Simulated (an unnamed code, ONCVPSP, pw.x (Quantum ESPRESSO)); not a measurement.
## From atom to crystal: ONCV potential for tungsten

W, optimised norm-conserving Vanderbilt (ONCV), made with ONCVPSP 4.0.1.1 (patched build) (PBE, scalar-relativistic). Core [Kr] 4d10 4f14, reference 5s2 5p6 5d4 6s2. Waves: 5s+6s: rc 1.60 bohr, ncon 4, nbas 8, qcut 8.7 1/bohr, 2 projectors; 5p: rc 2.00 bohr, ncon 4, nbas 7, qcut 6.1 1/bohr, 2 projectors, debl 1.3 Ha; 5d: rc 1.80 bohr, ncon 4, nbas 8, qcut 5.1 1/bohr, 2 projectors, debl 2.4 Ha. Local part: polynomial inside 1.35 bohr (lpopt 2, dvloc0 0 Ha). Core correction: none.

In the p channel the program set the typed energies aside and used -1.588, 0.250 Ha.

Atomic tests: cutoffs needed: 25 Ha and 45 Ha (the cutoffs (Ha) at which the residual kinetic energy of the hardest occupied pseudo-wave falls to 1 and 0.1 mHa per electron); ghost test: no bound ghost flagged; no localised positive-energy state flagged; largest excitation error: -225 meV (all-electron minus pseudo) for 5s1 5p6 5d4 6s2, out of 4 test configurations.

Crystal test: fcc W in pw.x 7.5, no spin, 14³ k-points, Fermi–Dirac smearing 0.01 Ry, cutoffs 105/420 Ry. The reference is all-electron LAPW (unnamed code) with the same functional, mesh and smearing; V0 and B0 come from Birch–Murnaghan fits to the pressures at five volumes. Errors are pseudo minus all-electron; Δ is the rms difference of the E(V) curves that follow from these fits, minima aligned, over ±6 % about the mean V0. Mesh and smearing are coarse, so the numbers serve the comparison and aren't converged zero-temperature values; the lattice is a test structure that the element need not adopt.

All-electron: a0 = 4.039 Å (V0 = 16.47 Å³/atom), B0 = 280.9 GPa.

**Question.** How far does the potential miss the all-electron equation of state?

**Answer.** mean pressure error (GPa): -2.31; a0 (Å): 4.028; a0 error (%): -0.27; B0 error (%): +0.3; Δ (meV/atom): 8.4.

```tsv
V (Å³/atom)	P all-electron (GPa)	P pseudo (GPa)
15.654	15.90	13.14
16.066	7.42	4.92
16.478	-0.06	-2.34
16.890	-6.66	-8.75
17.302	-12.47	-14.38
```

**Question.** At the middle volume, how do free energy and pressure move when the wave cutoff is lowered (ecutrho kept at four times it)?

**Answer.**

```json
{"cutoff (Ry)": "47", "shift of F (meV/atom)": "+167.9", "shift of P (GPa)": "-10.31"}
{"cutoff (Ry)": "63", "shift of F (meV/atom)": "+12.0", "shift of P (GPa)": "-0.26"}
{"cutoff (Ry)": "84", "shift of F (meV/atom)": "+1.7", "shift of P (GPa)": "-0.11"}
```

The run at the middle volume (104 k-points, 6 iterations) took about 33 s on one core of a shared host (Neoverse-V1, 32 threads, 247 GiB, load 12).
